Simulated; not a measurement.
Working through a ranking of structure types by relaxed energy of Li3Pt on several prototypes

Computed with the Python package of the program (0.2.0).

At the Python prompt:
```pycon
>>> import warnings
>>> import dft as az
>>> import numpy as np
>>> import spglib
>>> def fe3al(a_site, b_site, a):
...     return (
...         az.Lattice.fcc(a)
...         .space_group(225)
...         .atom(a_site, [0, 0, 0])
...         .atom(b_site, [0.5, 0.5, 0.5])
...         .atom(b_site, [0.25, 0.25, 0.25])
...         .primitive()
...     )
...
>>> def reo3(a_site, b_site, a):
...     return (
...         az.Lattice.cubic(a)
...         .space_group(221)
...         .atom(a_site, [0, 0, 0])
...         .atom(b_site, [0.5, 0, 0])
...     )
...
>>> def cu3au(A, B, a):
...     return (
...         az.Lattice.cubic(a)
...         .space_group(221)
...         .atom(A, [0, 0, 0])
...         .atom(B, [0, 0.5, 0.5])
...     )
...
>>> def ground_state(name, crystal):
...     calc = (
...         crystal.calculation()
...         .functional('r2scan')
...         .pseudopotentials('nc')
...         .kpoints(spacing=0.39)
...         .occupations('fermi_dirac', width=0.1)
...         .stress()
...         .band_table()
...     )
...     calc = calc.relax(force_tolerance=0.03, cell=True)
...     return calc.run(threads=1)
...
>>> def relaxed_twice(name, crystal):
...     # the second pass draws mesh and plane waves anew for the relaxed cell
...     first = ground_state(name, crystal)
...     again = az.Crystal(lattice=az.Lattice.of(first.lattice.cell_ang))
...     for site in first.report['lattice']['sites']:
...         again = again.atom(site['symbol'], site['position_frac'])
...     return ground_state(name, again)
...
>>> def volume_per_atom(outcome):
...     return abs(np.linalg.det(outcome.lattice.cell_ang)) / len(outcome.lattice.sites)
...
>>> def space_group(outcome):
...     sites = outcome.report['lattice']['sites']
...     kinds = sorted({site['symbol'] for site in sites})
...     cell = (outcome.lattice.cell_ang, [site['position_frac'] for site in sites], [kinds.index(site['symbol']) for site in sites])
...     return spglib.get_spacegroup(cell, symprec=0.01)
...
>>> # starting lattice constants are rough guesses; the relaxation finds the rest
>>> warnings.simplefilter('ignore', az.DeckWarning)
>>> phases = {}
>>> phases['Fe3Al'] = fe3al('Pt', 'Li', 6.01)
>>> phases['ReO3'] = reo3('Pt', 'Li', 4.14)
>>> phases['Cu3Au'] = cu3au('Pt', 'Li', 3.79)
>>> done = {name: relaxed_twice(name, crystal) for name, crystal in phases.items()}

>>> energy = {name: o.report['energy_sigma0_ev'] / len(o.lattice.sites) for name, o in done.items()}
>>> lowest = min(energy.values())
>>> rows = [(name, len(o.lattice.sites), 1000 * (energy[name] - lowest), volume_per_atom(o), space_group(o)) for name, o in done.items()]
>>> rows.sort(key=lambda row: row[2])
>>> print('| phase | atoms | dE (meV/atom) | V (A^3/atom) | space group |')
| phase | atoms | dE (meV/atom) | V (A^3/atom) | space group |
>>> print('| --- | --- | --- | --- | --- |')
| --- | --- | --- | --- | --- |
>>> for row in rows:
...     print(f'| {row[0]} | {row[1]:d} | {row[2]:.1f} | {row[3]:.3f} | {row[4]} |')
...
| Fe3Al | 4 | 0.0 | 13.766 | Fm-3m (225) |
| Cu3Au | 4 | 52.2 | 13.821 | Pm-3m (221) |
| ReO3 | 4 | 410.3 | 28.199 | Pm-3m (221) |
>>> print('lowest in energy:', rows[0][0])
lowest in energy: Fe3Al
```

Notes:
- These settings explore the input space; cutoff and mesh may be short of convergence.
- Such functionals run on norm-conserving files made under PBE, which can move pressures by some GPa.
- For the metals among these phases the mesh is modest: differences between phases can be off by up to 40 meV an atom.
- Spin-orbit coupling, which matters for elements this heavy, is left out.
- The cells are built on prototypes, so most aren't the phase found in nature. Rows bear the name of their start, and a relaxation keeps or raises the symmetry. Differences under about 40 meV an atom lie within the error of mesh and functional.
- Wall time of the script: 5.1 min on 1 thread of Arm Neoverse N1 (shared host), peak memory 1.2 GiB.

(Lines on the test bed's own set-up are left out of the output.)
